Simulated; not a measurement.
**ScAl5N6 (Pmmm)**

These are results of an electronic-structure code, DFT PBE, scalar-relativistic, plane waves, PAW, not measurements.

Plane waves to 420 eV, a k mesh through Γ of 10×6×4 on the computed 12-atom cell and Gaussian smearing (0.02 eV); no spin polarisation.

The structure is relaxed at this level of theory with its symmetry kept, and needn't be the ground state of this composition.

Space group Pmmm (No. 47), orthorhombic, a = 2.925 Å, b = 4.201 Å, c = 8.793 Å. Sc has 6 N at 2.10–2.17 Å, 2 Sc at 2.93 Å and 10 Al at 2.97–2.98 Å; Al on a site of symmetry mmm is surrounded by 6 N at 2.05–2.10 Å; around Al on a site of symmetry mm2 lie 6 N at 2.04–2.11 Å, 8 Al at 2.87–3.05 Å and 4 Sc at 2.98 Å; around Al on a second site of symmetry mm2 lie 6 N at 2.00–2.10 Å, 11 Al at 2.85–2.94 Å and 1 Sc at 2.97 Å; N on a site of symmetry mm2 has 4 Al at 2.00–2.10 Å and 2 Sc at 2.17 Å; N on a second site of symmetry mm2 is surrounded by 6 Al at 2.04–2.10 Å; 2 more sites not described.

```json
{"Volume per atom": "9.01 Å³", "Formation energy from the elements' standard states (uncorrected)": "-1.241 eV/atom", "Kohn–Sham band gap": "1.89 eV", "Orbital (Löwdin) character of the top 1 eV of the valence band": "N 2p 92 %", "Orbital (Löwdin) character of the lowest 1 eV of the conduction band": "Sc 3d 78 %, N 2p 12 %, unprojected 8 %"}
```

Another cell of ScAl5N6 relaxed alike, in P-3m1, lies 19 meV/atom lower, so this cell isn't the stable form at this level.

The cell was found from a structure generator's guess, not taken from experiment. Kohn–Sham gaps at this level usually fall short of measured ones. Löwdin shares on free-atom orbitals overweight diffuse shells in the empty bands.

Wall time of the runs with 12 atoms in the input, where recorded: PBE cell relaxation (2 runs), 82 to 93 s each; PBE single point, 3.1 min. They ran on one thread of Intel Xeon at 2.5 GHz (Skylake/Cascade Lake). Launch command: `dft run input.yaml --threads 1 --pin off --max-ram 2560MiB --backend cpu --events-out ev --progress --plain --runs-dir out`. The times give a sense of scale, and aren't a controlled comparison. The hosts were shared, and the program was a development build.
